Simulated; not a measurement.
Theory: DFT PBE, scalar-relativistic, plane waves, PAW. All cells share a 420 eV cutoff and Γ-centred k meshes spaced about 0.3 Å⁻¹ or finer (0.25 for metals, 2π included). No spin polarisation.

All energies are static (0 K, no zero-point motion).

Two relaxed structures of Zr₇B:

1.

Space group R-3m:H (No. 166). a = 8.883 Å, b = 8.883 Å, c = 7.840 Å, α = 90.00°, β = 90.00°, γ = 120.00°
```tsv
atom	site	symmetry	x	y	z
Zr	18h	.m	0.8736	0.1264	0.3419
Zr	3a	-3m	0.0000	0.0000	0.0000
B	3b	-3m	0.0000	0.0000	0.5000
```

2.

Space group R-3:H (No. 148). a = 8.658 Å, b = 8.658 Å, c = 8.052 Å, α = 90.00°, β = 90.00°, γ = 120.00°
```json
{"atom": "Zr", "site": "18f", "symmetry": "1", "x": "0.2789", "y": "0.4228", "z": "0.4994"}
{"atom": "Zr", "site": "3b", "symmetry": "-3.", "x": "0.0000", "y": "0.0000", "z": "0.5000"}
{"atom": "B", "site": "3a", "symmetry": "-3.", "x": "0.0000", "y": "0.0000", "z": "0.0000"}
```

**Question.** Which would you expect to be lower, and how large is the difference?

**Answer.** Cell 2 is lower, by 86 meV/atom. Cell 1 has space group R-3m (No. 166), 22.3 Å³/atom and no gap on its mesh; cell 2 has space group R-3 (No. 148), 21.8 Å³/atom and no gap. Counting Zr atoms around B (those within 1.25 times the shortest such distance or 1.15 times the sum of covalent radii), cell 1 and cell 2 both have B 6. Both come from trial cells of a structure search, whose lowest cell (P-3m1, 21.7 Å³/atom) lies 29 meV/atom below the lower of the two.

Trial moments fell under 0.15 μB along the way in R-3m and R-3; another start might hold them. Cells relaxed within their symmetry can be saddle points. Some structure types and database cells were kept out of the candidates from the start, so a known form may be missing.

Wall-clock times with 8 atoms in the input, where recorded: PBE single point (2 runs), 21 to 27 s each; PBE cell relaxation (3 runs), 95 s to 3.1 min each. They ran on one thread of Intel Xeon at 2.7 GHz. Launch command: `dft run input.yaml --threads 1 --pin off --max-ram 2560MiB --backend cpu --events-out ev --progress --plain --runs-dir out`. This isn't a like-for-like benchmark. The hosts were shared with other jobs. The program was a development build.
